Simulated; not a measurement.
# Al4Te: competing structures

All numbers below come from an electronic-structure code, DFT PBE, scalar-relativistic, plane waves, PAW. Settings: cutoff 420 eV, Γ-centred meshes spaced at most about 0.3 Å⁻¹, and about 0.25 Å⁻¹ or finer for metals (2π included), Gaussian smearing. No spin polarisation.

The zero of energy is the elements' standard structures at the same level; no fitted shifts are applied.

These are static total energies at zero pressure. Only the structures computed here compete, so a lower one can exist. These runs have no spin–orbit coupling, which can matter for Te. The reference form of Te is held partly by dispersion forces, which this level lacks.

Invented guesses were relaxed alike, and ends that match in structure were merged. ΔE counts from the first row. Coordination counts Al atoms around Te (those within 1.25 times the shortest such distance or 1.15 times the sum of covalent radii; a plus sign parts nearer from farther groups; the shortest distance is added where it is long for a bond). The ends were matched against large subsets of the Crystallography Open Database and the Materials Project, so a missing match doesn't prove that a structure is unreported.

| # | reached from | type and space group | atoms | Å³/atom | coordination | ΔE (meV/atom) | gap on mesh (eV) | in databases |
| --- | --- | --- | --- | --- | --- | --- | --- | --- |
| 1 | KIn4 type (I4/mmm) | I4/mmm (No. 139) | 5 | 20.8 | Te 8 from 3.1 Å | 0 | 0.00 | no match |
| 2 | ordered superstructure of sc with vacancies | P4/mmm (No. 123) | 5 | 21.7 | Te 10 | 100 | 0.00 | no match |
| 3 | Be4B type (P4/nmm) | P4/nmm (No. 129) | 10 | 23.0 | Te 4+4 | 114 | 0.00 | no match |
| 4 | Ba4Rh type (Fd-3m) | Fd-3m (No. 227) | 10 | 24.4 | Te 4 | 206 | 0.00 | no match |
| 5 | Mn4N type (Pm-3m) | Pm-3m (No. 221) | 5 | 25.4 | Te 12+8 from 3.6 Å | 249 | 0.00 | no match |
| 6 | SnI4 type (P-43m) | P-43m (No. 215) | 5 | 25.1 | Te 4 | 266 | 0.00 | no match |
| 7 | random cell | P4/mmm (No. 123) | 5 | 38.5 | Te 8 | 395 | 0.00 | no match |
| 8 | Hg4Pt type (Im-3m) | Im-3m (No. 229) | 5 | 27.0 | Te 8 | 561 | 0.00 | no match |

The lowest: Space group I4/mmm (No. 139), tetragonal, a = 3.862 Å, c = 13.932 Å. Al on a site of symmetry -4m2 is surrounded by 8 Al at 2.73–2.80 Å; Al on a site of symmetry 4mm is surrounded by 5 Al at 2.80–2.90 Å and 4 Te at 3.09 Å; around Te lie 8 Al at 3.09 Å. Its energy over the elements is +0.16 eV/atom. It can't be a ground state, since the elements alone are lower. An observed structure of this formula, if there is one, may be missing.

```cif
data_structure
_symmetry_space_group_name_H-M 'I4/mmm'
_symmetry_Int_Tables_number 139
_cell_length_a 3.8617
_cell_length_b 3.8617
_cell_length_c 13.9323
_cell_angle_alpha 90.000
_cell_angle_beta 90.000
_cell_angle_gamma 90.000
_cell_volume 207.76
loop_
_atom_site_label
_atom_site_type_symbol
_atom_site_symmetry_multiplicity
_atom_site_Wyckoff_symbol
_atom_site_fract_x
_atom_site_fract_y
_atom_site_fract_z
_atom_site_occupancy
Al1 Al 4 d 0.50000 0.00000 0.25000 1
Al2 Al 4 e 0.00000 0.00000 0.39603 1
Te1 Te 2 a 0.00000 0.00000 0.00000 1
```

The second: Space group P4/mmm (No. 123), tetragonal, a = 3.435 Å, c = 9.182 Å. Al on its first site has 1 Al at 2.63 Å, 4 Al at 2.82 Å, 1 Te at 3.27 Å and 4 Al at 3.43 Å; Al on its second site has 4 Al at 2.82 Å, 4 Te at 3.04 Å, 4 Al at 3.43 Å and 1 Al at 3.67 Å; Te has 8 Al at 3.04 Å, 2 Al at 3.27 Å and 4 Te at 3.43 Å. Counting Al atoms around Te, the first has Te 8 from 3.1 Å and the second has Te 10. Cells relaxed within their symmetry can be saddle points.

```cif
data_structure
_symmetry_space_group_name_H-M 'P4/mmm'
_symmetry_Int_Tables_number 123
_cell_length_a 3.4347
_cell_length_b 3.4347
_cell_length_c 9.1816
_cell_angle_alpha 90.000
_cell_angle_beta 90.000
_cell_angle_gamma 90.000
_cell_volume 108.32
loop_
_atom_site_label
_atom_site_type_symbol
_atom_site_symmetry_multiplicity
_atom_site_Wyckoff_symbol
_atom_site_fract_x
_atom_site_fract_y
_atom_site_fract_z
_atom_site_occupancy
Al1 Al 2 g 0.00000 0.00000 0.35658 1
Al2 Al 2 h 0.50000 0.50000 0.19984 1
Te1 Te 1 a 0.00000 0.00000 0.00000 1
```

Some structure types and database cells were kept out of the candidates from the start, so a known form may be missing.
